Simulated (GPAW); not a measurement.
Crystal: AlCl.

```xyz
2
Lattice="0.0000 2.8486 2.8486 2.8486 0.0000 2.8486 2.8486 2.8486 0.0000" Properties=species:S:1:pos:R:3 pbc="T T T"
Al    2.8486    2.8486    2.8486
Cl    0.0000    0.0000    0.0000
```

The cell was built by a generator and needn't be a form met in nature.

Program: GPAW 26.7.0. Alike in all runs: task single point; no spin polarisation; cell as given; k mesh 8 × 8 × 8; cutoff (eV) 600; smearing fermi-dirac 0.05 eV.

**Question.** Order these runs on this cell by their band gap on the k mesh, lowest first.
A. level vdW-DF2; potentials or basis GPAW PAW data sets (gpaw-data 1.2.1), pw
B. level PBEsol; potentials or basis PAW data sets generated in the run's folder for this functional, pw
C. level RPBE; potentials or basis the program's PAW data sets (release 1.2.1) made for this functional, pw

**Answer.** A (0.08 eV), C (0.49 eV), B (0.68 eV).

A k mesh can miss the band edges.

Runs at the PBE level aren't shown here.

Wall-clock times with 2 atoms in the input: RPBE single point, 15 s; vdW-DF2 single point, 15 s; PBEsol single point, 20 s. They ran on one thread of Intel Xeon Platinum 8375C (Ice Lake). This isn't a like-for-like benchmark. The hosts were shared with other jobs.
